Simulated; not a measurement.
Fluorite MgF2, relaxed with r2SCAN: space group Fm-3m (No. 225), cubic; conventional cell a = 4.923 Å, 9.94 Å³ an atom. Mg has 8 F at 2.13 Å; F has 4 Mg at 2.13 Å. One-shot G0W0@PBE on a 4×4×4 mesh (contour deformation, no spin-orbit coupling), from a PBE gap of 6.495 eV over the mesh points (the G0W0 gap is indirect on the mesh); the number N of bands summed and the screening cutoff rise together. The calculation is spin-unpolarised, and the structure need not be a phase that has been made.

```tsv
N	cutoff (eV)	1000/N	G0W0 gap (eV)
60	80	16.667	10.156
124	140	8.065	10.256
```

Lay a straight line in 1000/N through these rows.
The slope is -0.0116 eV per unit of 1000/N and the intercept 10.350 eV.

Predict the gap at N = 218 (210 eV).
10.350 + (-0.0116) × 4.587 = 10.297 eV; the run gives 10.430 eV, +0.133 eV from the line.

With that run's result added, what limit do the last two rows suggest?
Their slope is (10.430 − 10.256)/(4.587 − 8.065) = -0.0500, which meets 1/N = 0 at 10.66 eV, against 10.350 eV from the first line. The slope steepens, so 1/N isn't yet asymptotic and the true limit probably lies higher still; the k mesh isn't extrapolated.

Run times: 3 timed runs behind this (inputs of 3 atoms) needed 2.5 to 19 s of wall time each, on 2 threads of Arm Neoverse V1. Launch command: `dft run input.yaml --threads 2 --pin off --max-ram 3686MiB --backend cpu --events-out ev --progress --plain --runs-dir out`. The hosts were shared, and the program was a development build.
